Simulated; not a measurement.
Computed with an electronic-structure code (plane waves, PAW, 420 eV cutoff): PBE, scalar-relativistic, no spin polarisation, 12×12×12 k-mesh, Gaussian smearing of 0.05 eV; PAW files: the program's generated set soft_2.

A compound XN has these computed properties.

| Property | Result |
| --- | --- |
| Space group | Fm-3m (No. 225) |
| Conventional cell | a = 5.173 Å, b = 5.173 Å, c = 5.173 Å, α = 90.00°, β = 90.00°, γ = 90.00° |
| Volume | 17.31 Å³/atom |
| Band gap | zero (metallic) |
| Density of states at the Fermi level | 0.56 states/(eV·atom) |
| Bader charges | X 1.85; N -1.85 e |
| f electrons (orthogonalised atomic orbitals) | X 0.66 |
| Formation energy from the elements (0 K, uncorrected) | -1.54 eV/atom |
| Bulk modulus (Birch–Murnaghan) | 178 GPa |
| Pressure derivative B0′ | 4.3 |

Sites: X on 4b, N on 4a.

Q: Which element is X?
A. Pa
B. Th
C. Ra
D. Ac

A: B. X is Th, so the compound is ThN.

The start was a prototype's sites filled with these elements; the Crystallography Open Database holds the compound in this structure.

No spin–orbit coupling, a notable omission for heavy elements. The cell is a metal with an odd number of electrons, and spin polarisation wasn't tried.

Cost: 8 of the runs behind this (PBE single point; inputs of 2 atoms) took 1.7 to 12 s of wall time each (median 1.9 s), on 2 threads (processor not recorded). The program was a development build.
